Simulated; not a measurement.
Two states of MnF$_{3}$

```
Mn F
1.0
     5.50197   -0.15596   -0.07402
    -2.88606    4.68148    0.00144
     0.02407   -3.10560    4.76756
Mn F
2 6
Direct
  0.50380 0.00968 0.50545
  0.99743 0.99400 0.99755
  0.34282 0.48241 0.24995
  0.76340 0.10429 0.24188
  0.13920 0.89738 0.25044
  0.65312 0.52211 0.76264
  0.24342 0.89858 0.76028
  0.86930 0.10848 0.76126
```

Level: r2SCAN; 500 eV; 4×5×4 (shifted by 0, 0, 0.5 steps) mesh; fermi-dirac occupations (width 0.1 eV); the program, fixed geometry.

State A: Mn1 up, Mn2 down (collinear spin). State B: Mn1 up, Mn2 up (collinear spin).

Task: Which state is lower, and how do they differ?

Result: State B is lower by 64.3 meV an atom at zero smearing; in free energy at this smearing B lies -57.6 meV an atom from A.

```tsv
state	free energy (meV/atom)	largest moment in a small sphere (μB)	net moment (μB/cell)	gap on mesh (eV)	pressure (GPa)	largest force (eV/Å)
A	57.6	3.91	1.08	metal	-14.2	1.38
B	0.0	3.91	8.00	0.21	-14.4	0.89
```

Origin: a cell with some sites substituted, so it need not be a known compound. Caveats: semilocal functionals often miss the gap of such magnets; the k mesh is coarse if the cell is a metal; atoms or cell far from equilibrium; the gap is not wide against the smearing.

Of two timed runs behind this (inputs of 8 atoms), the shorter took 79 s of wall time and the longer 2 min, on one thread (processor not recorded). The program was a development build.
